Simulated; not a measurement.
# HfO2: the cost of one run

Method: DFT PBEsol, scalar-relativistic, plane waves, PAW, and further levels as typed in the inputs.

**1. The starting structure**

It takes space group P-3m1 (No. 164, trigonal). Conventional cell: a = 3.599 Å, b = 3.599 Å, c = 31.163 Å, α = 90.00°, β = 90.00°, γ = 120.00°. O (site symmetry 3m) has 3 Hf at 2.20 Å as nearest neighbours. Around Hf (site symmetry 3m) lie 7 O at 2.20 Å. O (site symmetry 3m) has 4 Hf at 2.20 Å as nearest neighbours. Hf (site symmetry 3m) is surrounded by 8 O at 2.20 Å. Only part of the 9 independent sites is listed.

Structure file:

```
CELL_PARAMETERS angstrom
3.59917 0.00000 0.00000
-1.79959 3.11698 0.00000
0.00000 0.00000 31.16292
ATOMIC_POSITIONS crystal
O 0.66667 0.33333 0.24067
Hf 0.00000 0.00000 0.26425
O 0.33333 0.66667 0.28782
O 0.00000 0.00000 0.33497
Hf 0.33333 0.66667 0.35855
O 0.66667 0.33333 0.38212
O 0.33333 0.66667 0.42927
Hf 0.66667 0.33333 0.45285
O 0.00000 0.00000 0.47642
O 0.66667 0.33333 0.52358
Hf 0.00000 0.00000 0.54715
O 0.33333 0.66667 0.57073
O 0.00000 0.00000 0.61788
Hf 0.33333 0.66667 0.64145
O 0.66667 0.33333 0.66503
O 0.33333 0.66667 0.71218
Hf 0.66667 0.33333 0.73575
O 0.00000 0.00000 0.75933
```

**2. Relaxing the atoms: Hf6O12 slab, no spin**

The input, input.yaml:

```yaml
crystal:
  lattice:
    - [3.5991735162, 0.0, 0.0]
    - [-1.7995867581, 3.1169756977, 0.0]
    - [0.0, 0.0, 31.162920786]
  atoms:
    - { symbol: O, position: [0.6666666667, 0.3333333333, 0.2406706371] }
    - { symbol: Hf, position: [0.0, 0.0, 0.2642460337] }
    - { symbol: O, position: [0.3333333333, 0.6666666667, 0.2878214304] }
    - { symbol: O, position: [0.0, 0.0, 0.3349722236] }
    - { symbol: Hf, position: [0.3333333333, 0.6666666667, 0.3585476202] }
    - { symbol: O, position: [0.6666666667, 0.3333333333, 0.3821230169] }
    - { symbol: O, position: [0.3333333333, 0.6666666667, 0.4292738101] }
    - { symbol: Hf, position: [0.6666666667, 0.3333333333, 0.4528492067] }
    - { symbol: O, position: [0.0, 0.0, 0.4764246034] }
    - { symbol: O, position: [0.6666666667, 0.3333333333, 0.5235753966] }
    - { symbol: Hf, position: [0.0, 0.0, 0.5471507933] }
    - { symbol: O, position: [0.3333333333, 0.6666666667, 0.5707261899] }
    - { symbol: O, position: [0.0, 0.0, 0.6178769831] }
    - { symbol: Hf, position: [0.3333333333, 0.6666666667, 0.6414523798] }
    - { symbol: O, position: [0.6666666667, 0.3333333333, 0.6650277764] }
    - { symbol: O, position: [0.3333333333, 0.6666666667, 0.7121785696] }
    - { symbol: Hf, position: [0.6666666667, 0.3333333333, 0.7357539663] }
    - { symbol: O, position: [0.0, 0.0, 0.7593293629] }
scf:
  occupations: { method: gaussian, width: 0.02 }
output:
  forces: true
  stress: false
  write_density: true
  write_potential: true
  elf: true
  volumetric_format: npy
kpoints:
  mp_grid: { grid: [10, 10, 1] }
efield:
  axis: 3
  dipole_correction: true
hamiltonian:
  xc: pbesol
relax:
  f_tol: 0.02
  max_steps: 120
```

On the command line:

```console
$ dft run input.yaml --threads 4 --pin off --max-ram 11776MiB --backend cpu --events-out ev --progress --plain --runs-dir out
```

What time and memory should one allow on 4 threads of Intel Xeon Platinum 8259CL at 2.50GHz (Skylake/Cascade Lake), shared host?

About 2.2 min, with a peak of 1.7 GiB.
